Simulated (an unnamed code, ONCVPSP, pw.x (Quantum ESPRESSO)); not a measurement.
**From atom to crystal: ONCV potential for La (Z = 57)**

ONCVPSP 4.0.1.1 (patched build) input, shortened (lines: element, Z, core and valence counts, functional; n l f; lmax; l rc ep ncon nbas qcut; lloc lpopt rc5 dvloc0; l nproj debl; icmod fcfact rcfact), PBE, scalar-relativistic:

```
  La 57.00   10    3        4      upf
    1    0    2.00
    2    0    2.00
    2    1    6.00
    3    0    2.00
    3    1    6.00
    3    2   10.00
    4    0    2.00
    4    1    6.00
    4    2   10.00
    5    0    2.00
    5    1    6.00
    5    2    1.00
    6    0    2.00
    3
    0    3.35    0.00    4    8    1.60
    1    2.90    0.00    3    6    5.80
    2    3.75    0.00    4    8    3.60
    3    3.30    0.07    4    7    3.70
    4    5    2.40    2.00
    0    2    0.60
    1    2    0.60
    2    2    2.70
    3    2    3.50
    0    0.00    0.00
```

In the p channel the program set the typed energies aside and used -0.823, 0.250 Ha. In the f channel the program set the typed energies aside and used -0.160, 3.340 Ha.

Atomic tests: cutoffs needed: 5.0 Ha and 8.1 Ha (the cutoffs (Ha) at which the residual kinetic energy of the hardest occupied pseudo-wave falls to 1 and 0.1 mHa per electron) The cutoffs count occupied waves only; projector 2 of the f channel, the hardest unoccupied one, needs 24 Ha at the loose tolerance.; ghost test: no bound ghost flagged; GHOST(+) flagged for s at 11.3 eV; largest excitation error: +159 meV (all-electron minus pseudo) for 5p6 5d0 6s0, out of 4 test configurations.

Crystal test: sc La in pw.x 7.5, no spin, 10³ k-points, Fermi–Dirac smearing 0.01 Ry, cutoffs 35/140 Ry. The reference is all-electron LAPW (unnamed code) with the same functional, mesh and smearing; V0 and B0 come from Birch–Murnaghan fits to the pressures at five volumes. Errors are pseudo minus all-electron; Δ is the rms difference of the E(V) curves that follow from these fits, minima aligned, over ±6 % about the mean V0. Mesh and smearing are coarse, so the numbers serve the comparison and aren't converged zero-temperature values; the lattice is a test structure that the element need not adopt.

All-electron: a0 = 3.331 Å (V0 = 36.94 Å³/atom), B0 = 22.3 GPa.

Question: How far does the potential miss the all-electron equation of state?

Answer: mean pressure error (GPa): +9.25. The pressure does not cross zero within the volumes sampled, so no fit is given. The largest radius (3.75 bohr) exceeds half the bond length (3.15 bohr), so the spheres overlap, which is one possible source of error among others. This is a poor potential for the solid. The generator flags a localised state at positive energy (s at 11 eV).

```tsv
V (Å³/atom)	P all-electron (GPa)	P pseudo (GPa)
35.159	1.20	12.99
36.084	0.55	10.88
37.009	-0.04	9.04
37.934	-0.56	7.44
38.859	-1.03	6.03
```

Question: At the middle volume, how do free energy and pressure move when the wave cutoff is lowered (ecutrho kept at four times it)?

Answer:

```json
{"cutoff (Ry)": "16", "shift of F (meV/atom)": "+97.0", "shift of P (GPa)": "+1.03"}
{"cutoff (Ry)": "21", "shift of F (meV/atom)": "+55.5", "shift of P (GPa)": "+0.53"}
{"cutoff (Ry)": "28", "shift of F (meV/atom)": "+39.4", "shift of P (GPa)": "+0.30"}
```

The run at the middle volume (56 k-points, 6 iterations) took about 14 s on one core of a shared host (Neoverse-N1, 64 threads, 124 GiB, load 56).
